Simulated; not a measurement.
Here is a calculation.

input.yaml

```yaml
crystal:
  lattice:
    - [2.55255061, 0.0, 0.0]
    - [0.0, 2.55255061, 0.0]
    - [0.0, 0.0, 2.55255061]
  atoms:
    - { symbol: Cu, position: [0.0, 0.0, 0.0] }
    - { symbol: O, position: [0.5, 0.5, 0.5] }
kpoints:
  mp_grid: { grid: [8, 8, 8] }
scf:
  occupations: { method: fermi_dirac, width: 0.05 }
hamiltonian:
  xc: pbesol
  pseudopotentials: { kind: all_electron, lapw: { basis_error: 0.002 } }
output:
  forces: true
  stress: true
relax:
  f_tol: 0.005
  max_steps: 60
  cell: {}
```

Potentials or basis: all-electron LAPW, scalar-relativistic.

Command:

```sh
$ dft run input.yaml --threads 1 --pin off --max-ram 3072MiB --backend cpu --events-out ev --progress --plain --runs-dir out
```

(1) Predict the relaxed cell.

(2) Predict the space group after relaxing (to 0.05 Å).

Answers

(1) a = 2.589 Å, b = 2.589 Å, c = 2.589 Å, α = 90.00°, β = 90.00°, γ = 90.00°.

(2) Pm-3m (No. 221).

Caveat: the run has no spin polarisation.

The PBEsol cell relaxation behind this (2 atoms in its input) took 33 s of wall time on one thread of Intel Xeon at 2.5 GHz (Skylake/Cascade Lake), with a peak memory of 0.3 GiB. The host was shared, so the time is rough. The program was a development build.
